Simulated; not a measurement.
GePt, a known structure type with other elements, at an estimated volume

```
Ge Pt
1.0
     0.00000    6.26262    0.00000
     5.81444   -3.13131    0.00000
    -0.66668    3.13131   -9.32517
Ge Pt
8 8
Direct
  0.35321 0.93379 0.81219
  0.23161 0.56621 0.68781
  0.64679 0.06621 0.18781
  0.76839 0.43379 0.31219
  0.13678 0.83853 0.64345
  0.94170 0.66147 0.85655
  0.86322 0.16147 0.35655
  0.05830 0.33853 0.14345
  0.68847 0.34197 0.64117
  0.98767 0.15803 0.85883
  0.31153 0.65803 0.35883
  0.01233 0.84197 0.14117
  0.46282 0.69074 0.95332
  0.72540 0.80926 0.54668
  0.53718 0.30926 0.04668
  0.27460 0.19074 0.45332
```

Level: PBE, no spin polarisation; 420 eV; 4×4×4 Γ-centred mesh; gaussian occupations (width 0.0888 eV); the program, fixed geometry.

**Question.** How is the charge shared?

**Answer.** Bader charges in e: Ge +0.27 to +0.30, Pt -0.28. In the mean Ge gives up most and Pt takes most.

**Question.** Which atom feels the largest force, and which way?

**Answer.** The largest is on Ge5 (and as large on other atoms): 9.33 eV/Å, components (3.64, -5.53, 6.57). It makes 145° with the line to a nearest neighbour, Ge1 at 2.28 Å, pointing away from it.

**Question.** Metal or insulator?

**Answer.** It is a metal, with about 11 states/eV a cell as the mean within 0.25 eV of the Fermi level, mostly Pt d (49 %), Ge p (24 %) and Pt s (13 %).

**Question.** What is the formation energy?

**Answer.** 0.98 eV an atom against the elements' usual phases (free molecules for gases, crystals otherwise, with no correction for O₂ or N₂), so at this geometry it isn't bound against them. Relaxing would lower it.

Origin: a known structure type with other elements, at an estimated volume, so it need not be a known compound. Caveats: atoms or cell far from equilibrium.

The run behind this (16 atoms in its input) took 4.9 min of wall time on one thread (processor not recorded). The program was a development build.
